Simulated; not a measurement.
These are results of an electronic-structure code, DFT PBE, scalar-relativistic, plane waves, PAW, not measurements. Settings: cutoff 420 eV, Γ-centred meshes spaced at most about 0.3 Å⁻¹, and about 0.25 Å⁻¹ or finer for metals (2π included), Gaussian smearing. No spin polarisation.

Each guess is relaxed in cell and atoms at zero pressure, on a coarse mesh first where it starts far from rest and then on a converged one. The steps can't lower the symmetry of the start, but it can rise. Energies are static (0 K, no zero-point motion).

Two unrelaxed guesses for HfGa2As2:

A.

```
Hf Ga As
1.0
     4.16614    0.00000    0.00000
    -2.08307    3.60798    0.00000
     0.00000    0.00000    7.01875
Hf Ga As
1 2 2
Direct
  0.00000 0.00000 0.00000
  0.66667 0.33333 0.36751
  0.33333 0.66667 0.63249
  0.66667 0.33333 0.73305
  0.33333 0.66667 0.26695
```

B.

```
Hf Ga As
1.0
     4.21222    0.00000    0.00000
    -2.10611    3.64789    0.00000
     0.00000    0.00000    7.91126
Hf Ga As
1 2 2
Direct
  0.00000 0.00000 0.03575
  0.33333 0.66667 0.92354
  0.66667 0.33333 0.92354
  0.33333 0.66667 0.19940
  0.66667 0.33333 0.19940
```

Task: Do they relax into the same structure? If not, which is lower?

Result: No. A ends lower, by 258 meV/atom. A: P-3m1 at 21.1 Å³/atom → P-3m1 at 22.0 Å³/atom; B: P6mm at 24.3 Å³/atom → P6mm at 20.2 Å³/atom. Counting As atoms around Ga and Hf (those within 1.25 times the shortest such distance or 1.15 times the sum of covalent radii, 1.27 where that leaves under three), the end of A has Hf 6, Ga 3 and the end of B has Hf 6, Ga 2. End of A. Conventional cell: a = 3.792 Å, c = 8.844 Å. Hf has 6 As at 2.74 Å; Ga is surrounded by 3 As at 2.72 Å and 3 Ga at 3.20 Å; around As lie 3 Ga at 2.72 Å and 3 Hf at 2.74 Å. End of B. Conventional cell: a = 4.632 Å, c = 5.438 Å. Hf has 6 As at 2.91 Å and 6 Ga at 3.14 Å; Ga has 2 As at 2.64–2.79 Å, 3 Ga at 2.67 Å and 3 Hf at 3.14 Å; around As lie 2 Ga at 2.64–2.79 Å, 3 As at 2.67 Å and 3 Hf at 2.91 Å.

Cells without such a test can be saddle points. Shaken at random and relaxed again, the end of A came back. Weakly bound directions are ill-defined at this level, which has no dispersion term (P-3m1), and this can change margins and order among such cells. These runs have no spin–orbit coupling, which can matter for Hf.
